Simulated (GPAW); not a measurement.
Runs of GPAW 26.7.0 on GaF. Symmetry: P4/mmm, No. 123, tetragonal system. Conventional cell: a = 2.888 Å, b = 2.888 Å, c = 3.916 Å, α = 90.00°, β = 90.00°, γ = 90.00°. Around Ga (site symmetry 4/mmm) lie 8 F at 2.83 Å and 4 Ga at 2.89 Å. F (site symmetry 4/mmm) has 8 Ga at 2.83 Å and 4 F at 2.89 Å as nearest neighbours. The cell was built by a generator and needn't be a form met in nature.

| task | level | potentials or basis | smearing | response ecut | eta | maxiter | response k mesh | domega0 | gap on the mesh (eV) |
| --- | --- | --- | --- | --- | --- | --- | --- | --- | --- |
| single point | PBE | GPAW PAW data sets (gpaw-data 1.2.1), pw | fermi-dirac 0.05 eV | - | - | 120 | - | - | 0.77 |
| optical spectrum | AM05 | PAW data sets generated in the run's folder for this functional, pw | fermi-dirac 0.001 eV | 50 eV | 0.1 eV | 150 | 18 × 18 × 13 | 0.05 eV | 0.73 |
| optical spectrum | LDA | the program's PAW data sets (release 1.2.1) made for this functional, pw | fermi-dirac 0.001 eV | 50 eV | 0.1 eV | 150 | 18 × 18 × 13 | 0.05 eV | 0.82 |
| optical spectrum | PBEsol | PAW data sets generated in the run's folder for this functional, pw | fermi-dirac 0.001 eV | 50 eV | 0.1 eV | 150 | 18 × 18 × 13 | 0.05 eV | (a) |

Alike in all rows: no spin polarisation; cell as given; k mesh 7 × 7 × 6; cutoff (eV) 600.

Task: Estimate the missing entries.

Result: (a) 0.74.

Caveats: an odd mesh through Γ misses points on the zone boundary, where band edges often lie; the long-wavelength limit can be off by a per cent or two (some runs); independent-particle spectra lack excitons (some runs).

A k mesh can miss the band edges, and the runs leave out spin-orbit coupling on Ga.

Run times: 4 timed runs behind this (inputs of 2 atoms) took 12 s to 3.8 min of wall time each, on one thread of Arm Neoverse V1. Of these: PBE single point, 12 s. The hosts were shared, so the times are rough.
